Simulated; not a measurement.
The calculation used an electronic-structure code, DFT PBE, scalar-relativistic, plane waves, PAW. Settings: cutoff 420 eV, Γ-centred meshes spaced at most about 0.3 Å⁻¹, and about 0.25 Å⁻¹ or finer for metals (2π included), Gaussian smearing. No spin polarisation.

Each guess is relaxed in cell and atoms at zero pressure, on a coarse mesh first where it starts far from rest and then on a converged one. The steps can't lower the symmetry of the start, but it can rise. Energies are static (0 K, no zero-point motion).

Two unrelaxed guesses for LiSi3N2:

A.

```cif
data_structure
_symmetry_space_group_name_H-M 'P4/mmm'
_symmetry_Int_Tables_number 123
_cell_length_a 3.0884
_cell_length_b 3.0884
_cell_length_c 9.7796
_cell_angle_alpha 90.000
_cell_angle_beta 90.000
_cell_angle_gamma 90.000
_cell_volume 93.28
loop_
_atom_site_label
_atom_site_type_symbol
_atom_site_symmetry_multiplicity
_atom_site_Wyckoff_symbol
_atom_site_fract_x
_atom_site_fract_y
_atom_site_fract_z
_atom_site_occupancy
Li1 Li 1 a 0.00000 0.00000 0.00000 1
Si1 Si 2 h 0.50000 0.50000 0.17872 1
Si2 Si 1 d 0.50000 0.50000 0.50000 1
N1 N 2 g 0.00000 0.00000 0.33344 1
```

B.

```cif
data_structure
_symmetry_space_group_name_H-M 'C2/m'
_symmetry_Int_Tables_number 12
_cell_length_a 9.8489
_cell_length_b 4.2884
_cell_length_c 3.2631
_cell_angle_alpha 90.000
_cell_angle_beta 101.339
_cell_angle_gamma 90.000
_cell_volume 135.13
loop_
_atom_site_label
_atom_site_type_symbol
_atom_site_symmetry_multiplicity
_atom_site_Wyckoff_symbol
_atom_site_fract_x
_atom_site_fract_y
_atom_site_fract_z
_atom_site_occupancy
Li1 Li 2 a 0.00000 0.00000 0.00000 1
Si1 Si 4 i 0.64665 0.50000 0.58916 1
Si2 Si 2 b 0.00000 0.50000 0.00000 1
N1 N 4 i 0.83578 0.50000 0.42138 1
```

Question: Where do they end, and which end is lower?

Answer: A ends lower, by 70 meV/atom. A: P4/mmm at 15.5 Å³/atom → P4/mmm at 11.3 Å³/atom; B: C2/m at 11.3 Å³/atom → Cmmm at 14.7 Å³/atom. The shortest distance is 1.92 Å (Si–N) in the end of A and 1.77 Å (Si–N) in the end of B. The end of A holds Si–Si units of three or more atoms (shortest 2.40 Å); in the end of B the shortest Si–Si distance is 2.58 Å, near bonding range too. End of A. Conventional cell: a = 2.667 Å, c = 9.555 Å. Li is surrounded by 2 N at 1.99 Å; around Si on a site of symmetry 4mm lie 4 N at 1.92 Å and 1 Si at 2.40 Å; N is surrounded by 4 Si at 1.92 Å and 1 Li at 1.99 Å; 1 more site not described. End of B. Conventional cell: a = 5.057 Å, b = 12.887 Å, c = 2.699 Å. Around Li lie 2 Si at 2.53 Å, 2 Li at 2.70 Å and 8 N at 3.10 Å; Si on a site of symmetry m2m is surrounded by 1 N at 1.77 Å; N is surrounded by 3 Si at 1.77–1.80 Å, 1 N at 2.38 Å, 2 N at 2.70 Å and 4 Li at 3.10 Å; 1 more site not described.

Ends held by symmetry can be saddle points. Neither end is the lowest form computed: that has space group P-4m2 (No. 115) and lies 190 meV/atom below the better end. In P4/mmm, Cmmm an odd number of electrons in the primitive cell allows no gap without spin; a larger cell or a magnetic state could open one. Some candidate types were left out of the draw beforehand, so a known form may be missing.
